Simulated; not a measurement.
## TiSe2: relaxation

Run with:

```bash
dft run input.yaml --threads 2 --pin off --max-ram 3584MiB --backend cpu --events-out ev --progress --plain --runs-dir out
```

Input:

```yaml
crystal:
  lattice:
    - [3.49598982, 0.0, 0.0]
    - [-1.74799491, 3.02762009, 0.0]
    - [0.0, 0.0, 6.05971602]
  atoms:
    - { symbol: Ti, position: [0.0, 0.0, 0.0], spin: 1, spin_axis: [0.01161, 0.64454, -0.76449] }
    - { symbol: Se, position: [0.3333, 0.6667, 0.25] }
    - { symbol: Se, position: [0.6667, 0.3333, 0.75] }
kpoints:
  mp_grid: { grid: [6, 6, 3], shift: [0, 0, 0] }
magnetization:
  noncollinear: true
  spin_orbit: true
scf:
  occupations: { method: gaussian, width: 0.0118 }
  lower_state_search: "off"
hamiltonian:
  pseudopotentials: { kind: paw_fr }
  xc: pbesol
basis:
  ecutwfc: 420
  fft_grid_basis: typed
relax:
  max_steps: 60
  cell: { p_target: 0.0 }
  f_tol: 0.03
output:
  forces: true
  stress: true
  eigenvalues: true
  bader: true
  populations: true
  elf: true
  write_potential: true
  volumetric_format: npy
  dos:
    e_range: [-12, 8]
    de: 0.05
    projected: { site_lists: { Se: [Se], Ti: [Ti] } }
    method: { smearing: { sigma: 0.1, scheme: gaussian } }
  write_density: true
checkpoint:
  read: saved_state
```

Origin of the cell: a known structure type with other elements, at an estimated volume, so it need not be a known compound.

The saved state is a converged single point of the same cell.

Steps («new basis» is an SCF on plane waves selected anew at the same cell):

```tsv
step	ΔF (meV/atom)	max force component (eV/Å)	P (GPa)	volume (Å³)	SCF iterations	step was
1	0.0	0.302	0.57	64.14	16	accepted
2	4.8	0.415	-0.18	60.97	11	rejected
3	-4.1	0.012	-0.11	62.95	11	accepted
4	-4.2	0.013	0.11	62.56	10	accepted
5	-4.2	0.003	0.00	62.55	6	accepted
6	-4.1	0.003	0.00	62.55	5	new basis
```

Step 1, with forces in eV/Å:

```xyz
3
Lattice="3.496 0.000 0.000 -1.748 3.028 0.000 0.000 0.000 6.060" Properties=species:S:1:pos:R:3:forces:R:3 pbc="T T T" step=1
Ti    0.000    0.000    0.000    0.000    0.000    0.000
Se    0.000    2.019    1.515    0.001   -0.001    0.302
Se    1.748    1.009    4.545   -0.001    0.001   -0.302
```

Step 3, with forces in eV/Å:

```xyz
3
Lattice="3.475 0.000 0.000 -1.737 3.009 0.000 0.000 0.000 6.020" Properties=species:S:1:pos:R:3:forces:R:3 pbc="T T T" step=3
Ti    0.000    0.000    0.000    0.000    0.000    0.000
Se    0.000    2.006    1.547    0.000    0.000    0.012
Se    1.738    1.003    4.473    0.000    0.000   -0.012
```

Step 4, with forces in eV/Å:

```xyz
3
Lattice="3.471 0.000 0.000 -1.735 3.006 0.000 0.000 0.000 5.997" Properties=species:S:1:pos:R:3:forces:R:3 pbc="T T T" step=4
Ti    0.000    0.000    0.000    0.000    0.000    0.000
Se    0.000    2.004    1.548    0.000    0.000    0.013
Se    1.735    1.002    4.449    0.000    0.000   -0.013
```

Step 6, with forces in eV/Å:

```xyz
3
Lattice="3.473 0.000 0.000 -1.736 3.008 0.000 0.000 0.000 5.988" Properties=species:S:1:pos:R:3:forces:R:3 pbc="T T T" step=6
Ti    0.000    0.000    0.000    0.000    0.000    0.000
Se    0.000    2.005    1.548    0.000    0.000   -0.003
Se    1.737    1.003    4.440    0.000    0.000    0.003
```

```yaml
Free_energy_lowered_by: 4.1 meV/atom
Volume_change: -2.48 %
Final_pressure: 0.00 GPa
Relaxation_steps_listed: 6
Formation_energy_elements_under_the_same_functional_gases_as_molecules_uncorrected: -1.138 eV/atom
Gap_on_the_mesh: none (metal)
```

Caveats: a starting moment was lost; no moments, though an odd count or open d shells may carry them; the k mesh is coarse if the cell is a metal; the relaxation held the start's symmetry, so the end may be a saddle point.

It ran for 3 min on 2 threads of Intel(R) Xeon(R) Platinum 8488C (Sapphire Rapids) (shared host), peak memory 0.83 GiB, from a saved density.
